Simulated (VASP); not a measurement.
The system is ThPb3.

```
CELL_PARAMETERS angstrom
5.20397 0.00000 0.00000
0.00000 5.20397 0.00000
0.00000 0.00000 5.20397
ATOMIC_POSITIONS crystal
Th 0.00000 0.00000 0.00000
Pb 0.00000 0.50000 0.50000
Pb 0.50000 0.00000 0.50000
Pb 0.50000 0.50000 0.00000
```

The cell was built by a generator and needn't be a form met in nature.

Base run:

```yaml
Program: VASP 6.6.1
Functional: PBE
Potentials_or_basis: VASP PAW PBE potentials, release 64 (Th, Pb_d)
Cutoff: 520 eV
k_mesh: 4 × 4 × 4
Occupations: fermi-dirac, width 0.1 eV
Spin: no spin polarisation
Hubbard_terms: Th f U = 6.0 eV
```

Its results: band gap on the k mesh none (metal or under the smearing width); pressure -5.4 GPa.

Problem. The run is repeated on the same cell with these changes: hubbard terms from Th f U = 6.0 eV to none; further incar settings from ALGO = Normal; EDIFF = 1e-06; NBANDS = 35 to ALGO = Normal; EDIFF = 1e-07; NBANDS = 35. What comes out?

Solution. Band gap on the k mesh none (metal or under the smearing width); pressure -6.3 GPa.

Caveats: spin-orbit coupling is left out, which moves the levels of the heavy elements; U without spin polarisation on a metal has little footing (some runs); the U is typed as a test and isn't derived for this compound (some runs).

Wall-clock times with 4 atoms in the input: PBE+U single point, 58 s; PBE single point, 2.1 min. They ran on one MPI rank of Intel Xeon Platinum 8488C (Sapphire Rapids). Launch command: `mpirun -np 1 vasp_std > vasp.out`. This isn't a like-for-like benchmark. The hosts were shared with other jobs, which can slow a run.
